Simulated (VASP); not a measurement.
# CdTe in VASP 6.6.1, single-point calculation

INCAR

```
PREC = Accurate
LCHARG = .FALSE.
NBANDS = 49
LREAL = .FALSE.
NSW = 0
ISMEAR = -1
GGA = PE
LWAVE = .FALSE.
IBRION = -1
ENCUT = 250
ISIF = 2
NELM = 120
LASPH = .TRUE.
SIGMA = 0.02
EDIFF = 1E-7
```

KPOINTS

```
KPOINTS created by Atomic Simulation Environment
0
Gamma
6 6 6
0 0 0
```

POSCAR

```
Cd Te
 1.0000000000000000
    -0.0790469183000000    3.2799551172000001    3.2799551172000001
     3.2799551172000001   -0.0790469183000000    3.2799551172000001
     3.2009081989000001    3.2009081989000001    0.0000000000000000
 Cd  Te
   1   1
Cartesian
  0.0000000000000000 -0.0000000000000000 -0.0311268585217156
  1.6004540994499998  1.6004540994499998  1.6711044171217155
```

The recommended PBE PAW datasets give the neutral cell 18 valence electrons.

Command

```
mpirun -np 1 vasp_std
```

OSZICAR

```
N       E                     dE             d eps       ncg     rms          rms(c)
DAV:   1     0.948032645029E+02    0.94803E+02   -0.43353E+03  4836   0.175E+02
DAV:   2    -0.123404999932E+01   -0.96037E+02   -0.89091E+02  5426   0.808E+01
DAV:   3    -0.499957444796E+01   -0.37655E+01   -0.37383E+01  5519   0.166E+01
DAV:   4    -0.501364741015E+01   -0.14073E-01   -0.14071E-01  5288   0.994E-01
DAV:   5    -0.501376180814E+01   -0.11440E-03   -0.11440E-03  5446   0.860E-02    0.473E+00
DAV:   6    -0.478238115287E+01    0.23138E+00   -0.11092E-01  5351   0.230E+00    0.355E+00
DAV:   7    -0.476681128997E+01    0.15570E-01   -0.31261E-02  5623   0.586E-01    0.165E+00
DAV:   8    -0.476790468129E+01   -0.10934E-02   -0.73705E-03  5232   0.304E-01    0.235E-01
DAV:   9    -0.476797726379E+01   -0.72583E-04   -0.15668E-04  5423   0.467E-02    0.123E-01
DAV:  10    -0.476808659653E+01   -0.10933E-03   -0.85533E-05  5223   0.226E-02    0.286E-02
DAV:  11    -0.476810390644E+01   -0.17310E-04   -0.62131E-06  5447   0.608E-03    0.847E-03
DAV:  12    -0.476811290693E+01   -0.90005E-05   -0.46798E-06  5126   0.528E-03    0.424E-03
DAV:  13    -0.476811331762E+01   -0.41069E-06   -0.26710E-07  5575   0.122E-03    0.941E-04
DAV:  14    -0.476811327554E+01    0.42089E-07   -0.51712E-08  5127   0.557E-04
   1 F= -.47681133E+01 E0= -.47681133E+01  d E =-.109988E-07
```

Standard output (part)

```
POSCAR found type information on POSCAR CdTe
 POSCAR found :  2 types and       2 ions
 LDA part: xc-table for (Slater+PW92), standard interpolation
 POSCAR, INCAR and KPOINTS ok, starting setup
 WAVECAR not read
 entering main loop
```

From OUTCAR

```
k-points           NKPTS =     46   k-points in BZ     NKDIM =     46   number of bands    NBANDS=     49

   NELECT =      18.0000    total number of electrons

   dimension x,y,z NGX =    24 NGY =   24 NGZ =   24
   dimension x,y,z NGXF=    48 NGYF=   48 NGZF=   48

  energy-cutoff  :      250.00
  volume of cell :       70.53
      direct lattice vectors                 reciprocal lattice vectors
    -0.079046918  3.279955117  3.279955117    -0.148853735  0.148853735  0.152441110
     3.279955117 -0.079046918  3.279955117     0.148853735 -0.148853735  0.152441110
     3.200908199  3.200908199  0.000000000     0.156205667  0.156205667 -0.152441110

 k-points in reciprocal lattice and weights: KPOINTS created by Atomic Simulation Env
   0.00000000  0.00000000  0.00000000       0.005
   0.16666667  0.00000000  0.00000000       0.019
   0.33333333 -0.00000000  0.00000000       0.019
   0.50000000  0.00000000  0.00000000       0.009
   0.16666667  0.16666667  0.00000000       0.009
   0.33333333  0.16666667  0.00000000       0.019
   0.50000000  0.16666667  0.00000000       0.019
  -0.33333333  0.16666667  0.00000000       0.019
   ...

 E-fermi :   2.4194

 k-point     1 :       0.0000    0.0000    0.0000
  band No.  band energies     occupation
      1      -8.9372      2.00000
      2      -6.1801      2.00000
      3      -6.1799      2.00000
      4      -6.1757      2.00000
      5      -5.9520      2.00000
      6      -5.9501      2.00000
      7       1.9196      2.00000
      8       2.0092      2.00000
      9       2.1580      2.00000
     10       2.6807      0.00000
     11       6.4622      0.00000
     12       6.6832      0.00000
     13       6.8767      0.00000
     14       9.4609      0.00000
     15      11.3258      0.00000
     16      11.3591      0.00000
     17      12.0582      0.00000
     18      12.1441      0.00000
     19      12.2291      0.00000
     20      14.4926      0.00000
     21      20.9398      0.00000
     22      21.6282      0.00000
     23      21.8443      0.00000
     24      22.1801      0.00000
     25      22.3278      0.00000
     26      22.6664      0.00000
     27      23.1947      0.00000
     28      23.3553      0.00000
     29      24.1894      0.00000
     30      24.1985      0.00000
     31      24.5614      0.00000
     32      29.0440      0.00000
     33      29.6646      0.00000
     34      29.9748      0.00000
     35      30.2217      0.00000
     36      30.3980      0.00000
     37      30.7157      0.00000
     38      30.8556      0.00000
     39      32.3549      0.00000
     40      32.6506      0.00000
     41      32.9018      0.00000
     42      33.0112      0.00000
     43      33.0153      0.00000
     44      33.0880      0.00000
     45      33.7177      0.00000
     46      34.2426      0.00000
     47      34.3454      0.00000
     48      34.8139      0.00000
     49      34.8873      0.00000

 ...

  Total       -1.1436689     -1.1436689     -1.1454073      0.3947518      0.0000000      0.0000000
  in kB      -25.9794237    -25.9794237    -26.0189123      8.9671263      0.0000000      0.0000000
  external PRESSURE =     -25.9925865 kB  Pullay stress =       0.0000000 kB

 POSITION                                       TOTAL-FORCE (eV/Angst)
 -----------------------------------------------------------------------------------
      3.20091      3.20091      6.52878        -0.000000     -0.000000     -0.006529
      1.60045      1.60045      1.67110         0.000000      0.000000      0.006529
 -----------------------------------------------------------------------------------
    total drift:                               -0.000004     -0.000004      0.000515

  FREE ENERGIE OF THE ION-ELECTRON SYSTEM (eV)
  ---------------------------------------------------
  free  energy   TOTEN  =        -4.7681132755 eV

  energy  without entropy=       -4.7681132645  energy(sigma->0) =       -4.76811327
```

It converged. Results: gap between bands v and c on the k mesh 0.52 eV; least direct gap on the k mesh 0.52 eV; pressure -2.6 GPa. Band v is the last that the valence electrons fill when counted band by band, and c is the next.

These settings aren't sound, so the numbers aren't properties of the crystal.

On sound settings PBE gives a gap of 0.53 eV on its mesh and a pressure of 1.1 GPa for the intended cell.

The run took about 16 s on one core of a shared host (Intel Xeon 6975P-C) and held 0.16 GiB at most.
